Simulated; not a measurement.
Equation of state of lithium, fcc

Method: DFT, BLYP, plane waves (420 eV) with PAW, scalar-relativistic. (PAW data from PBE, frozen cores regenerated.)

The cell is scaled uniformly from the relaxed one, with fractional coordinates and shape fixed. Energies are extrapolated to zero smearing, pressures are those at the given smearing. Magnetic state: spin not included.

| V (Å³/atom) | E − E₀ (meV/atom) | P (GPa) |
| --- | --- | --- |
| 17.617 | 14.2 | 2.16 |
| 18.418 | 5.8 | 1.30 |
| 19.219 | 1.3 | 0.58 |
| 20.020 | 0.0 | -0.01 |
| 20.820 | 1.5 | -0.52 |
| 21.621 | 5.3 | -0.94 |
| 22.422 | 11.0 | -1.29 |

Task: Fit a third-order Birch-Murnaghan equation.

Result: V₀ = 19.96 Å³/atom, B₀ = 13.8 GPa, B₀′ = 3.4.

Cost: 7 timed runs behind this (BLYP equation of state) took 0.54 to 1.3 s of wall time each (median 0.61 s), on 2 threads of Arm Neoverse V1. The hosts were shared, so the times are rough. The program was a development build.
